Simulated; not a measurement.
# Computed Hubbard U of EuN under several protocols (linear response)

```yaml
crystal:
  lattice:
    - [0.00000, 2.50700, 2.50700]
    - [2.50700, 0.00000, 2.50700]
    - [2.50700, 2.50700, 0.00000]
  atoms:
    - { symbol: Eu, position: [0.50000, 0.50000, 0.50000] }
    - { symbol: N, position: [0.00000, 0.00000, 0.00000] }
```

Plane waves and PAW, scalar-relativistic (no spin–orbit coupling), 8×8×8 k-mesh, space group Fm-3m; spin: collinear, parallel start. U acts on the Eu 4f shell and is computed by perturbation theory on the q mesh given, once.

(1) Which U does each protocol give?

Answers

(1) 
| functional | mode | start | q mesh | projectors | cutoff (eV) | U (eV) | occupation in the last response cycle | gap with U | largest moment with U (μB) |
| --- | --- | --- | --- | --- | --- | --- | --- | --- | --- |
| PBE | one shot | U = 0 | 2×2×2 | all electron orthogonalised atomic | 420 | Eu 4f: 6.90 | 6.43 | zero (metallic on this mesh) | 5.95 |
| PBE | one shot | U = 0 | 1×1×1 | all electron orthogonalised atomic | 420 | Eu 4f: 4.95 | 6.43 | zero (metallic on this mesh) | 5.99 |
| PBE | one shot | U = 0 | 2×2×2 | atomic | 420 | Eu 4f: 7.47 | 6.51 | zero (metallic on this mesh) | 5.95 |

With all else alike, changing the q mesh from 2×2×2 to 1×1×1 moves U by -1.95 eV; changing the projectors from all electron orthogonalised atomic to atomic moves U by +0.57 eV. The values for Eu 4f spread over 2.5 eV, so a U holds for its own projectors and protocol alone. Of 5 runs of this kind 2 are left out: 2 didn't converge.

Caveats: Eu is near f⁶ here, whose spin and orbital moments cancel in the real ion, so without spin–orbit coupling the moment is an artefact and gaps rest on a doubtful state; U still moves with the q mesh, and no finer one shows it settled; filled bands differ between k-points; not tested for a lower state; only parallel moments were run, and the real order may differ; the cell was built on a prototype listed for this compound, which may not be its ambient form; the response was measured on another state than the final one.

The computed U depends more on how the perturbation is sampled than on how the 4f shell is projected. With a single q point, every Eu site is shifted in phase, so the response mixes the on-site term with those of all periodic images. The 2×2×2 mesh begins to separate them, and U rises from 4.95 to 6.90 eV. The projector effect is smaller, as expected for a compact 4f shell, and probably reflects overlap with N 2p that orthogonalisation removes.

The f occupations, 6.43 and 6.51, lie between the f⁶ of Eu³⁺ and the f⁷ of Eu²⁺. In the metallic starting state this suggests f weight at the Fermi level or N 2p covalency rather than a literal mixed valence. With U applied, the moments stay close to the spin-only value of high-spin f⁶, which favours a trivalent description of the computed state. Neither this moment nor the absence of a gap discriminates between the three U values, so agreement on them cannot validate any one protocol.

Run times: 3 timed runs behind this (inputs of 2 atoms) took 40 s to 2 min of wall time each, on 4 threads of Arm Neoverse V2. Launch command: `dft run input.yaml --threads 4 --pin off --max-ram 6144MiB --backend cpu --events-out ev --progress --plain --runs-dir out`. The hosts were shared with other jobs. The program was a development build.
